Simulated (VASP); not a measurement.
The system is AlIn3N4.

```
In Al N
1.0
    -3.45115    0.00000    0.00000
     0.00000    5.97757    0.00000
     1.72558   -2.98879   -5.53422
In Al N
3 1 4
Direct
  0.75036 0.41702 0.50071
  0.25036 0.91702 0.50071
  0.00036 0.33369 0.00071
  0.50036 0.83369 0.00071
  0.55964 0.22631 0.11929
  0.05964 0.72631 0.11929
  0.80964 0.14298 0.61929
  0.30964 0.64298 0.61929
```

The cell comes from a database or a generator and needn't be the stable form of this composition.

```yaml
Program: VASP 6.6.1
Task: relaxation of cell and atoms
Functional: PBEsol
Potentials_or_basis: VASP PAW PBE potentials, release 64 (In_d, Al, N)
Cutoff: 600 eV
k_mesh: 3 × 2 × 3
Occupations: gaussian, width 0.02 eV
Spin: no spin polarisation
```

At the start: pressure 1.2 GPa; volume 14.27 Å³/atom.

**Question.** Where does the relaxation end?

**Answer.** Over 29 steps the energy falls by 101.6 meV/atom and the volume is 14.10 Å³/atom (-1.2 %); space group Cm (No. 8, to 0.05 Å).

The path:
| step | energy change (eV) | largest force (eV/Å) | pressure (GPa) | volume (Å³) |
| --- | --- | --- | --- | --- |
| 1 | 0.0000 | 2.9921 | 1.19 | 114.17 |
| 2 | -0.6815 | 0.8541 | -3.28 | 115.93 |
| 3 | -0.7166 | 0.6057 | -4.03 | 116.43 |
| 4 | -0.7512 | 0.6121 | 3.58 | 110.38 |
| 5 | -0.7826 | 0.5061 | 0.26 | 112.78 |
| 6 | -0.7963 | 0.1695 | 0.00 | 112.83 |
| 7 | -0.7964 | 0.1773 | -0.02 | 112.84 |
| 8 | -0.8024 | 0.1349 | 0.02 | 112.82 |
| 9 | -0.8062 | 0.2049 | 0.06 | 112.80 |
| 10 | -0.8099 | 0.1129 | 0.00 | 112.85 |
| 11 | -0.8107 | 0.0829 | -0.05 | 112.88 |
| 12 | -0.8119 | 0.0439 | -0.02 | 112.84 |
| 13 | -0.8124 | 0.0579 | 0.03 | 112.79 |
| 14 | -0.8128 | 0.0405 | 0.01 | 112.81 |
| 15 | -0.8129 | 0.0356 | -0.02 | 112.83 |
| 16 | -0.8129 | 0.0361 | -0.01 | 112.83 |
| 17 | -0.8130 | 0.0146 | 0.00 | 112.82 |
| 18 | -0.8130 | 0.0165 | 0.00 | 112.82 |
| 19 | -0.8130 | 0.0139 | -0.01 | 112.82 |
| 20 | -0.8130 | 0.0151 | 0.00 | 112.82 |
| 21 | -0.8131 | 0.0106 | 0.00 | 112.82 |
| 22 | -0.8131 | 0.0118 | 0.01 | 112.81 |
| 23 | -0.8131 | 0.0109 | -0.03 | 112.84 |
| 24 | -0.8131 | 0.0086 | -0.01 | 112.83 |
| 25 | -0.8131 | 0.0079 | -0.01 | 112.83 |
| 26 | -0.8131 | 0.0071 | -0.01 | 112.83 |
| 27 | -0.8131 | 0.0076 | -0.01 | 112.83 |
| 28 | -0.8131 | 0.0073 | -0.01 | 112.83 |
| 29 | -0.8131 | 0.0030 | 0.03 | 112.80 |

Final structure:
```cif
data_structure
_symmetry_space_group_name_H-M 'P 1'
_symmetry_Int_Tables_number 1
_cell_length_a 3.4353
_cell_length_b 5.9208
_cell_length_c 6.5310
_cell_angle_alpha 117.254
_cell_angle_beta 105.248
_cell_angle_gamma 90.000
_cell_volume 112.80
loop_
_atom_site_label
_atom_site_type_symbol
_atom_site_fract_x
_atom_site_fract_y
_atom_site_fract_z
_atom_site_occupancy
In1 In 0.75588 0.42413 0.51176 1
In2 In 0.24257 0.90755 0.48514 1
In3 In 0.00020 0.32881 0.00040 1
Al1 Al 0.49866 0.83643 0.99733 1
N1 N 0.56073 0.20132 0.12147 1
N2 N 0.04582 0.73893 0.09164 1
N3 N 0.80956 0.13799 0.61913 1
N4 N 0.32656 0.66484 0.65312 1
```

Caveat: the k mesh is coarse (spacing up to 0.64 Å⁻¹), so the values aren't converged; the PAW data sets were made with another functional, which shifts forces and pressure a little.

The PBEsol cell relaxation behind this (8 atoms in its input) took 3.8 min on 2 MPI ranks of Intel Xeon 6975P-C (Granite Rapids). Launch command: `mpirun -np 2 vasp_std > vasp.out`. The host was shared with other jobs, which can slow a run.
